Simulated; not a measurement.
Relaxed sheet of SrCl2 (a trial structure of the 1H type):

```
Sr Cl
1.0
     4.16803    0.00000    0.00000
    -2.08401    3.60962    0.00000
     0.00000    0.00000   32.00000
Sr Cl
1 2
Direct
  0.00000 0.00000 0.50000
  0.33333 0.66667 0.55184
  0.33333 0.66667 0.44816
```

Level of theory: DFT PBE+D3(BJ), scalar-relativistic, plane waves, PAW. Settings: cutoff 420 eV, Γ-centred mesh 6×6×1 on the computed 3-atom cell, Gaussian smearing of 0.02 eV; no spin polarisation. The sheet is isolated along c (Coulomb cut-off).

Atoms relax at each strain; stress is positive in compression. Unstrained: gap 5.04 eV, thickness 3.318 Å.

Problem. How does it respond to strain along x (y held) of -2, +2, +5 %?

Solution.
```
strain (%)  ΔE (meV/cell)  σxx (N/m)  σyy (N/m) gap thickness (Å)
        -2            5.1       0.54       0.25  5.01 eV          3.341
        +2            4.4      -0.48      -0.22  4.98 eV          3.297
        +5           27.5      -1.15      -0.57  4.83 eV          3.270
```

Wall times with 3 atoms in the input, where recorded: PBE+D3(BJ) cell relaxation, 24 s; PBE+D3(BJ) relaxation (3 runs), 56 to 76 s each. They ran on one thread (processor not recorded). The times give a sense of scale, and aren't a controlled comparison. The program was a development build.
